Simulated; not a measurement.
Level of theory: DFT PBE, scalar-relativistic, plane waves, PAW. Settings: cutoff 420 eV, Γ-centred meshes spaced at most about 0.3 Å⁻¹ (2π included), Gaussian smearing. No spin polarisation.

Formation energies are uncorrected and refer to the elements' standard structures at the same level.

All energies are static (0 K, no zero-point motion). The comparison covers the computed candidates alone. Spin–orbit coupling, which can matter for Sb, is left out. Kohn–Sham gaps at this level usually fall short of measured ones. The missing spin–orbit coupling can work the other way here.

A search for Al3InSb4 gave 4 distinct relaxed structures. Coordination counts Sb atoms around Al and In (those within 1.25 times the shortest such distance or 1.15 times the sum of covalent radii). Cells relaxed within their symmetry can be saddle points.

Question: What is the best candidate for Al3InSb4?

Answer: The one with Al and In ordered on zinc blende sites, space group I-42m (No. 121), reached from: Al and In ordered on zinc blende sites. It has a = 6.322 Å, c = 12.634 Å, 31.6 Å³/atom, a gap of 0.79 eV on the mesh. Al on a site of symmetry -42m has 4 Sb at 2.69 Å; around Al on a site of symmetry -4 lie 4 Sb at 2.71 Å; around In lie 4 Sb at 2.85 Å; Sb has 3 Al at 2.69–2.71 Å and 1 In at 2.85 Å. Its energy over the elements is −0.158 eV/atom. Whether it is stable depends on the other phases of the system, which aren't compared here. An observed structure of this formula, if there is one, may be missing.

```
CELL_PARAMETERS angstrom
-3.16110 3.16110 6.31680
3.16110 -3.16110 6.31680
3.16110 3.16110 -6.31680
ATOMIC_POSITIONS crystal
Al 0.50000 0.50000 0.00000
Al 0.25000 0.75000 0.50000
Al 0.75000 0.25000 0.50000
In 0.00000 0.00000 0.00000
Sb 0.86843 0.86843 0.47805
Sb 0.39038 0.39038 0.52195
Sb 0.13157 0.60962 0.00000
Sb 0.60962 0.13157 0.00000
```

Question: How much higher is the P-4m2 structure with 31.6 Å³/atom and coordination Al 4, In 4 (reached from: Al and In ordered on zinc blende sites)?

Answer: 7 meV/atom. Its gap on the mesh is 0.72 eV.

Question: How much higher is the P3m1 structure with 31.6 Å³/atom and coordination Al 4, In 4 (reached from: Al and In ordered on wurtzite sites)?

Answer: 18 meV/atom. Its gap on the mesh is 0.54 eV.
